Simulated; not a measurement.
All numbers below come from DFT PBE, scalar-relativistic, plane waves, PAW. Settings: cutoff 420 eV, Γ-centred meshes spaced at most about 0.3 Å⁻¹, and about 0.25 Å⁻¹ or finer for metals (2π included), Gaussian smearing. No spin polarisation.

These are static total energies at zero pressure.

Two relaxed structures of ZrGe₅:

A.

```yaml
crystal:
  lattice:
    - [3.14495, 0.00000, 0.00000]
    - [-1.57248, 2.72361, 0.00000]
    - [0.00000, 0.00000, 13.77457]
  atoms:
    - { symbol: Zr, position: [0.00000, 0.00000, 0.00000] }
    - { symbol: Ge, position: [0.66667, 0.33333, 0.83545] }
    - { symbol: Ge, position: [0.00000, 0.00000, 0.67120] }
    - { symbol: Ge, position: [0.66667, 0.33333, 0.50000] }
    - { symbol: Ge, position: [0.00000, 0.00000, 0.32880] }
    - { symbol: Ge, position: [0.66667, 0.33333, 0.16455] }
```

B.

```yaml
crystal:
  lattice:
    - [5.33613, 0.00000, 0.00000]
    - [-2.66806, 4.62122, 0.00000]
    - [0.00000, 0.00000, 4.95174]
  atoms:
    - { symbol: Zr, position: [0.00000, 0.00000, 0.00000] }
    - { symbol: Ge, position: [0.50000, 0.00000, 0.50000] }
    - { symbol: Ge, position: [0.50000, 0.50000, 0.50000] }
    - { symbol: Ge, position: [0.00000, 0.50000, 0.50000] }
    - { symbol: Ge, position: [0.33333, 0.66667, 0.00000] }
    - { symbol: Ge, position: [0.66667, 0.33333, 0.00000] }
```

Task: Which form is favoured at zero pressure, and by what margin per atom?

Result: A is lower, by 179 meV/atom. A has Zr and Ge ordered on hcp sites, space group P-6m2 (No. 187), 19.7 Å³/atom and no gap on its mesh; B has the CaCu5 type, space group P6/mmm (No. 191), 20.4 Å³/atom and no gap. Counting Ge atoms around Zr (those within 1.25 times the shortest such distance or 1.15 times the sum of covalent radii, 1.27 where that leaves under three; a plus sign parts nearer from farther groups), A has Zr 6 and B has Zr 6+12. The denser one is the lower, and pressure would at first widen the difference. Even the lower one lies +0.13 eV/atom against the reference forms of the elements (uncorrected), so neither is stable at this level. Both come from invented guesses. The lowest form computed isn't among them: it has Zr and Ge ordered on hcp sites, space group P-62m (No. 189), 18.8 Å³/atom and lies 140 meV/atom below the best shown.

Cells relaxed within their symmetry can be saddle points. Some candidate types were left out of the draw beforehand, so a known form may be missing.
